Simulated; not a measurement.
**HfTiO4: the band gap up the ladder of functionals**

The task here is to estimate one member of a computed series from the others.

Program: an electronic-structure code. PAW datasets, plane waves. Note: simulated data, non-magnetic, for a generated structure that need not be the stable one.

## The structure to begin with

The cell was relaxed beforehand with r2SCAN.

It is monoclinic, P2_1 (No. 4); a = 4.966 Å, b = 5.035 Å, c = 5.148 Å, β = 99.4° in the conventional setting, 10.58 Å³ an atom. Hf has 7 O at 2.03–2.22 Å; Ti has 7 O at 1.87–2.21 Å; O has 2 Hf at 2.10 Å and 2 Ti at 2.13–2.21 Å; O has 2 Ti at 2.04–2.09 Å and 2 Hf at 2.21–2.22 Å; O has 2 Ti at 1.87–2.03 Å and 1 Hf at 2.18 Å.

As a file:

```xyz
12
Lattice="4.9659 0.0000 0.0078 0.0000 5.0351 0.0000 -0.8461 0.0000 5.0785" Properties=species:S:1:pos:R:3 pbc="T T T"
Hf    1.0029    2.3221    2.3304
Hf    3.1168    4.8396    2.7559
Ti    3.5724    2.7995    0.1923
Ti    0.5474    0.2819    4.8939
O     1.6068    3.7606    3.7378
O     2.5130    1.2431    1.3484
O     2.1071    1.3388    3.9887
O     2.0126    3.8564    1.0975
O     0.2219    1.5960    0.4336
O     3.8978    4.1136    4.6526
O     4.2085    3.2884    2.0174
O    -0.0888    0.7708    3.0688
```

Set-up of the first run:

input.yaml reads:

```yaml
crystal:
  lattice:
    - [4.9658699421, 0.0, 0.0077884992]
    - [0.0, 5.035136085, 0.0]
    - [-0.8461317331, 0.0, 5.0784727176]
  atoms:
    - { symbol: Hf, position: [0.2800817346, 0.4611717355, 0.4584390739] }
    - { symbol: Hf, position: [0.7199182654, 0.9611717355, 0.5415609261] }
    - { symbol: Ti, position: [0.7256476601, 0.5559859538, 0.0367584695] }
    - { symbol: Ti, position: [0.2743523399, 0.0559859538, 0.9632415305] }
    - { symbol: O, position: [0.4488534278, 0.7468806056, 0.7353280525] }
    - { symbol: O, position: [0.5511465722, 0.2468806056, 0.2646719475] }
    - { symbol: O, position: [0.5580026534, 0.265899911, 0.7845651172] }
    - { symbol: O, position: [0.4419973466, 0.765899911, 0.2154348828] }
    - { symbol: O, position: [0.0592246342, 0.3169774178, 0.0852978301] }
    - { symbol: O, position: [0.9407753658, 0.8169774178, 0.9147021699] }
    - { symbol: O, position: [0.914939827, 0.6530843763, 0.3958497704] }
    - { symbol: O, position: [0.085060173, 0.1530843763, 0.6041502296] }
kpoints:
  mp_grid: { grid: [6, 6, 6] }
  band_path:
    path:
      - [0.0, 0.0, 0.0]
      - [3.617507034944e-35, 0.5, 2.28944298039e-18]
      - [1.72374224002e-20, 0.5, 0.5]
      - [1.72374224002e-20, 5.229547205759e-35, 0.5]
      - [0.0, 0.0, 0.0]
      - [-0.5, 3.990846746165e-19, 0.5]
      - [-0.5, 0.5, 0.5]
      - [3.617507034944e-35, 0.5, 2.28944298039e-18]
      - [-0.5, 0.5, 5.282904812098e-17]
      - [-0.5, 3.990846746165e-19, 5.282904812098e-17]
      - [0.0, 0.0, 0.0]
    npoints: 10
hamiltonian:
  xc: pbe
scf:
  occupations: { method: fermi_dirac, width: 0.02 }
  n_extra_bands: 7
output:
  forces: true
  stress: true
  eigenvalues: true
```

Among the steps run: Band structure with PBE; Single point with r2SCAN; Single point with HSE06; Single point with PBE+SOC; Single point with PBE0.

One table of the session follows, with a row left open; its other results are not shown here.

| level | gap (eV) |
| --- | --- |
| PBE | 2.60 |
| r2SCAN | ? |
| HSE06 | 4.14 |
| PBE+SOC | 2.59 |
| PBE0 | 4.90 |

**Question.** Estimate the row for r2SCAN.

As computed: gap (eV): 2.96. In the column «gap (eV)» it lies between PBE (2.60) and HSE06 (4.14).

Meshes: PBE 6×6×6, r2SCAN 6×6×6, HSE06 4×4×4, PBE+SOC 6×6×6, PBE0 4×4×4

PBE reaches 63 % of the HSE06 value, and r2SCAN 71 %. PBE0 lies 0.76 eV above HSE06, which differs from it by screening the long-range exchange.

To keep in mind: Warnings in the runs' records: stress exchange threshold loose, stress scf threshold loose.

Time and hardware: 5 timed runs behind this (inputs of 12 atoms) needed 19 s to 2.2 min of wall time each (median 31 s), on one NVIDIA H100 GPU, with 2 threads of AMD EPYC 7R13 (Zen 3). Of these: PBE band structure, 19 s; r2SCAN single point, 31 s; PBE0 single point, 1.8 min; HSE06 single point, 2.2 min. This isn't a like-for-like benchmark. The hosts were shared, so the times are rough. The program was a development build.
